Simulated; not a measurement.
4 guesses for Ga4As3P and where they end

These are results of an electronic-structure code, DFT PBE, scalar-relativistic, plane waves, PAW, not measurements. All cells share a 420 eV cutoff and Γ-centred k meshes spaced about 0.3 Å⁻¹ or finer (0.25 for metals, 2π included). No spin polarisation in the final relaxations.

Each guess was relaxed in cell and atoms at zero pressure, within the symmetry of its start. These are static total energies at zero pressure. Coordination counts As or P atoms around Ga (for each partner element, those within 1.25 times its shortest distance or 1.15 times the sum of covalent radii, where it is the nearest in units of that sum or under 1.3).

```json
{"guess": "1", "made from": "Zn3CdSe4 type", "start group": "P-43m", "V start (Å³/atom)": "22.1", "end group": "P-43m", "V end (Å³/atom)": "23.0", "coordination at the end": "Ga 4", "gap on mesh (eV)": "0.48", "E over the lowest end (meV/atom)": "3"}
{"guess": "2", "made from": "a cell proposed by chemical analogy", "start group": "Pmn2_1", "V start (Å³/atom)": "22.0", "end group": "Pmn2_1", "V end (Å³/atom)": "22.9", "coordination at the end": "Ga 4", "gap on mesh (eV)": "0.51", "E over the lowest end (meV/atom)": "10"}
{"guess": "3", "made from": "a cell proposed by chemical analogy", "start group": "I-42m", "V start (Å³/atom)": "22.0", "end group": "I-42m", "V end (Å³/atom)": "23.0", "coordination at the end": "Ga 4", "gap on mesh (eV)": "0.50", "E over the lowest end (meV/atom)": "0"}
{"guess": "4", "made from": "Mg4Te3Se type", "start group": "P-4m2", "V start (Å³/atom)": "26.4", "end group": "?", "V end (Å³/atom)": "?", "coordination at the end": "?", "gap on mesh (eV)": "?", "E over the lowest end (meV/atom)": "?"}
```

Guess 4 as it starts:

```
Ga P As
1.0
     4.21615    0.00000    0.00000
     0.00000    4.21615    0.00000
     0.00000    0.00000   11.87416
Ga P As
4 1 3
Cartesian
  2.1081 0.0000 7.2180
  0.0000 2.1081 4.6562
  2.1081 0.0000 1.5518
  0.0000 2.1081 10.3224
  0.0000 0.0000 5.9371
  2.1081 2.1081 3.1066
  0.0000 0.0000 0.0000
  2.1081 2.1081 8.7676
```

Question: Fill in the missing row: what does this guess relax into, and where does it rank?

Answer: It ends in P and As ordered on zinc blende sites, space group P-4m2 (No. 115), with a = 4.019 Å, c = 11.372 Å, 23.0 Å³/atom and a gap of 0.47 eV; its coordination is Ga 4. It lies 2 meV/atom over the lowest end, within the noise of guess 3 and within the noise of guess 1. Counting As or P atoms around Ga, this end and the lowest (guess 3) both have Ga 4.

```
Ga P As
1.0
     4.01910    0.00000    0.00000
     0.00000    4.01910    0.00000
     0.00000    0.00000   11.37171
Ga P As
4 1 3
Direct
  0.50000 0.00000 0.61815
  0.00000 0.50000 0.38185
  0.50000 0.00000 0.12741
  0.00000 0.50000 0.87259
  0.00000 0.00000 0.50000
  0.50000 0.50000 0.25457
  0.00000 0.00000 0.00000
  0.50000 0.50000 0.74543
```

Formation energies are uncorrected and refer to the elements' standard structures at the same level. The references include black phosphorus.

Question: Is the lowest end bound against the elements?

Answer: Yes: its formation energy is −0.368 eV/atom. A negative formation energy is needed for stability but isn't enough: competing phases decide.

Kohn–Sham gaps at this level usually fall short of measured ones. The reference forms of As and P are held partly by dispersion forces, which this level lacks. With atoms moved at random, I-42m, P-4m2 and P-43m came back. Without a clear test, and held by symmetry: Pmn2_1. A lower structure may well exist outside this small set. Some candidate types were left out of the draw beforehand, so a known form may be missing.

Cost: 8 of the runs behind this (PBE cell relaxation; inputs of 8 to 16 atoms) took 19 s to 6.7 min of wall time each (median 1.7 min), on 1 to 4 threads of Intel Xeon Platinum 8259CL (Skylake/Cascade Lake). Launch command of the longest: `dft run input.yaml --threads 1 --pin off --max-ram 2560MiB --backend cpu --events-out ev --progress --plain --runs-dir out`. The hosts were shared with other jobs. The program was a development build.
